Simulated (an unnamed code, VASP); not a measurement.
# BP in VASP and in the unnamed code

```
B P
1.0
     3.19555    0.00000    0.00000
    -1.59777    2.76743    0.00000
     0.00000    0.00000   21.40000
B P
1 1
Direct
  0.33333 0.66667 0.65080
  0.00000 0.00000 0.64977
```

Alike in both runs: task single point; functional PBEsol; dispersion D4; k mesh 12 × 12 × 1; occupations gaussian, width 0.04 eV; no spin polarisation.

|  | VASP | unnamed code |
| --- | --- | --- |
| version | VASP 6.6.1 | unnamed code |
| potentials or method | VASP PAW PBE potentials, release 64 (B, P) | scalar-relativistic, plane waves, PAW |
| plane-wave cutoff (eV) | 520 | 420 |
| valence electrons in the cell | 8 | 8 |

The unnamed code gave:

| Item | Value |
| --- | --- |
| gap on the k mesh at the Fermi level (eV) | 0.85 |
| least direct gap on the mesh (eV) | 0.85 |
| rms of the force components (eV/Å) | 0.034 |

Estimate VASP's values.

gap on the k mesh at the Fermi level (eV): 0.87; least direct gap on the mesh (eV): 0.87; rms of the force components (eV/Å): 0.034.

Atom by atom the forces differ by 0.000 eV/Å (rms over components). The functional is the same, so the differences come from potentials, cutoffs and numerics. The unnamed code warned: «pseudo_functional_mismatch».

Caveats: the PAW data sets were made with another functional, which shifts forces and pressure a little (VASP).

Time and hardware:

|  | VASP | unnamed code |
| --- | --- | --- |
| wall time | not given | 2.6 s |
| run on | 1 core | 2 threads |
| processor | Intel Xeon Platinum 8488C (Sapphire Rapids) | Intel Xeon 6975P-C (Granite Rapids) |
| launch command | `mpirun -np 1 vasp_std > vasp.out` | `dft run input.yaml --threads 2 --pin off --max-ram 5120MiB --backend cpu --events-out ev --progress --plain --runs-dir out` |

Each time is that of a single run on a host shared with other jobs, which can slow it. A run may also have computed things that aren't shown. The unnamed code was a development build.
